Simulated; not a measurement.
# PW: the change of pressure and energy above given cell with volume ratio

Plane-wave density functional theory, PAW datasets, Gaussian smearing 0.05 eV: equation of state, the given cell scaled in volume with shape and atoms relaxed at each volume. The results are calculated, by an electronic-structure code.

The cell before it is scaled or strained (space group P6_3/mmc, No. 194):
```
PW
1.0
      3.2313     0.0000     0.0000
     -1.6156     2.7984     0.0000
      0.0000     0.0000     6.4700
W P
2 2
Direct
  0.00000 0.00000 0.00000
  0.00000 0.00000 0.50000
  0.33330 0.66670 0.25000
  0.66670 0.33330 0.75000
```

Settings of every row: paw set soft_2; functional PBE; spin treatment none; moment partition spheres; spin axis none; wave cutoff 420 eV; k mesh 10x10x8; symmetry use detected.

Atom hubbard u: 0 on all atoms.

Limits: no spin-orbit coupling, which can matter with elements this heavy; the cell comes from a prototype or a list of computed structures and needn't be the stable phase.

| row | volume ratio | V (Å³/atom) | pressure (GPa) | energy above given cell (meV per atom) |
| --- | --- | --- | --- | --- |
| 1 | 0.945 | 13.822 | 15.003 | 35.87 |
| 2 | 0.96 | 14.041 | 10.461 | 18.48 |
| 3 | 0.98 | 14.334 | 4.943 | 4.46 |
| 4 | 1 | 14.626 | 0 | 0 |
| 5 | 1.02 | 14.919 | -4.47 | 4.15 |
| 6 | 1.04 | 15.211 | -8.47 | 16.02 |
| 7 | 1.07 | 15.65 | ? | ? |
| 8 | 1.1 | 16.089 | -18.138 | 90.38 |

Question: what pressure and energy above given cell should row 7 give?

Worked fit of pressure. Take u = (V_r/V)^(2/3) − 1 with V_r = 14.626 Å³ an atom, which is twice the finite (Eulerian) strain; such expansions in the strain, on which the Birch-Murnaghan equation of state is built, carry the rest volume and the bulk modulus. The shown rows have u = 0.03841, 0.02759, 0.01354, 0, -0.01314, -0.02581, -0.06158. Least squares give pressure = 0.0002 + 353.353 × u + 956.52 × u² GPa; a straight line predicts inner rows, each left out in turn, worse (root mean square 0.91 against 0.017 GPa). The rows lie off it by 0.019, -0.016, -0.017, 0.000, 0.008, 0.013, -0.006 (root mean square 0.013 GPa). The pressure vanishes at u = -0.0000, or V = 14.63 Å³ an atom, and there the bulk modulus with shape and atoms relaxed is B = −V dP/dV = (2/3)(1 + u) dP/du = 236 GPa. The withheld row has u = -0.04411, so the fit gives 0.0002 + 353.353 × (-0.04411) + 956.52 × (-0.04411)² = -13.725 GPa.

The calculation gave -13.706 GPa. The fit lies 0.019 GPa (0.057 % of the column's range) below it; its largest miss of a shown row is 0.019 GPa.

Worked fit of energy above given cell. Take u = (V_r/V)^(2/3) − 1 with V_r = 14.626 Å³ an atom, which is twice the finite (Eulerian) strain; such expansions in the strain, on which the Birch-Murnaghan equation of state is built, carry the rest volume and the bulk modulus. The shown rows have u = 0.03841, 0.02759, 0.01354, 0, -0.01314, -0.02581, -0.06158. Least squares give energy above given cell = 0.012 − 0.07 × u + 24125.9 × u² + 4804 × u³ meV per atom; a parabola predicts inner rows, each left out in turn, worse (root mean square 0.16 against 0.029 meV per atom). The rows lie off it by -0.01, 0.00, 0.01, -0.01, -0.02, 0.02, 0.00. Its lowest point lies at u = 0.0000, or V = 14.63 Å³ an atom, and the curvature there gives the bulk modulus with shape and atoms relaxed, B = (4/9)(1 + u)² E″(u)/V = 235 GPa. The withheld row has u = -0.04411, so the fit gives 0.012 − 0.07 × (-0.04411) + 24125.9 × (-0.04411)² + 4804 × (-0.04411)³ = 46.54 meV per atom.

The calculation gave 46.59 meV per atom. The fit lies 0.05 meV per atom (0.055 % of the column's range) below it; its largest miss of a shown row is 0.02 meV per atom.

Wall times with 4 atoms in the input, where recorded: PBE fixed-volume relaxation (7 runs), 17 to 21 s each; PBE single point, 44 s. They ran on 2 threads (processor not recorded). The times give a sense of scale, and aren't a controlled comparison. The program was a development build.
